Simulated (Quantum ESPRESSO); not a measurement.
HgS:

```
Hg S
1.0
     3.71869    0.00000    0.00000
     0.00000    3.71869    0.00000
     0.00000    0.00000    3.71869
Hg S
1 1
Direct
  0.00000 0.00000 0.00000
  0.50000 0.50000 0.50000
```

The cell was built by a generator and needn't be a form met in nature.

```yaml
Program: Quantum ESPRESSO 7.5
Task: phonons
Functional: PBE
Dispersion: D3(BJ)
Potentials_or_basis: SG15 PBE 1.2
Cutoff: 898 eV
Density_cutoff: 3592 eV
k_mesh: 8 × 8 × 8, shifted
Occupations: cold, width 0.136 eV
Spin: no spin polarisation
Mixing_beta: 0.5
Most_SCF_iterations: 120
SCF_threshold: 4e-10 Ry
```

Question: What is the highest optical frequency at the zone centre?

Answer: 119i cm⁻¹, a mode of symmetry T1u (IR).

Optical modes at Γ, degenerate ones joined:
| cm⁻¹ | components | symmetry | active in |
| --- | --- | --- | --- |
| 119i | 3 | T1u | IR |

Caveat: the mesh is thin for the phonons of a metal; some modes are imaginary; the cell is more than 3 GPa from zero pressure, which shifts response properties.

Timing: the Quantum ESPRESSO run behind this needed 17 min of wall time on one thread of Arm Neoverse V1. The host was shared with other jobs, which can slow a run.
